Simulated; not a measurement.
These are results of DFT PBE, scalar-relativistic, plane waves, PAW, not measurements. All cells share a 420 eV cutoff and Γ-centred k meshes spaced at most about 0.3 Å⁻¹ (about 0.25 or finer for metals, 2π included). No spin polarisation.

Each guess is relaxed in cell and atoms at zero pressure, on a coarse mesh first where it starts far from rest and then on a converged one. The steps can't lower the symmetry of the start, but it can rise. Energies are static (0 K, no zero-point motion).

Two unrelaxed guesses for Si₄B:

Guess 1.

```cif
data_structure
_symmetry_space_group_name_H-M 'Pm-3m'
_symmetry_Int_Tables_number 221
_cell_length_a 4.1132
_cell_length_b 4.1132
_cell_length_c 4.1132
_cell_angle_alpha 90.000
_cell_angle_beta 90.000
_cell_angle_gamma 90.000
_cell_volume 69.59
loop_
_atom_site_label
_atom_site_type_symbol
_atom_site_symmetry_multiplicity
_atom_site_Wyckoff_symbol
_atom_site_fract_x
_atom_site_fract_y
_atom_site_fract_z
_atom_site_occupancy
Si1 Si 1 a 0.00000 0.00000 0.00000 1
Si2 Si 3 c 0.50000 0.50000 0.00000 1
B1 B 1 b 0.50000 0.50000 0.50000 1
```

Guess 2.

```cif
data_structure
_symmetry_space_group_name_H-M 'Pm-3m'
_symmetry_Int_Tables_number 221
_cell_length_a 3.9989
_cell_length_b 3.9989
_cell_length_c 3.9989
_cell_angle_alpha 90.000
_cell_angle_beta 90.000
_cell_angle_gamma 90.000
_cell_volume 63.95
loop_
_atom_site_label
_atom_site_type_symbol
_atom_site_symmetry_multiplicity
_atom_site_Wyckoff_symbol
_atom_site_fract_x
_atom_site_fract_y
_atom_site_fract_z
_atom_site_occupancy
Si1 Si 1 b 0.50000 0.50000 0.50000 1
Si2 Si 3 c 0.00000 0.50000 0.50000 1
B1 B 1 a 0.00000 0.00000 0.00000 1
```

Task: Where do they end, and which end is lower?

Result: Guess 1 ends lower, by 0.89 eV/atom. Guess 1: Pm-3m at 13.9 Å³/atom → Pm-3m at 14.1 Å³/atom; Guess 2: Pm-3m at 12.8 Å³/atom → Pm-3m at 18.7 Å³/atom. Counting Si atoms around B (those within 1.25 times the shortest such distance or 1.15 times the sum of covalent radii, 1.27 where that leaves under three; a plus sign parts nearer from farther groups; the shortest distance is added where it exceeds 1.18 times the sum of covalent radii), the end of guess 1 has B 6 and the end of guess 2 has B 12+8 from 3.2 Å. The end of guess 2 holds Si–Si bonds in all directions (shortest 2.27 Å); in the end of guess 1 the shortest Si–Si distance is 2.92 Å. End of guess 1. Conventional cell: a = 4.126 Å. Around Si on a site of symmetry 4/mmm lie 2 B at 2.06 Å and 12 Si at 2.92 Å; around Si on a site of symmetry m-3m lie 12 Si at 2.92 Å; B is surrounded by 6 Si at 2.06 Å. End of guess 2. Conventional cell: a = 4.540 Å. Si on a site of symmetry m-3m is surrounded by 6 Si at 2.27 Å; Si on a site of symmetry 4/mmm is surrounded by 2 Si at 2.27 Å, 4 B at 3.21 Å and 8 Si at 3.21 Å; around B lie 12 Si at 3.21 Å (long against the sum of covalent radii).

Ends held by symmetry can be saddle points. Neither end is the lowest form computed: that has Si and B ordered on diamond sites, space group I4_1/a (No. 88) and lies 0.61 eV/atom below the better end. Even the lowest of the cells shown lies +0.74 eV/atom against the elements. B stands nearly free of neighbours here, and without spin polarisation the energy of such atoms comes out too high. Some types were kept out of the candidates beforehand, so the set may lack a known form.
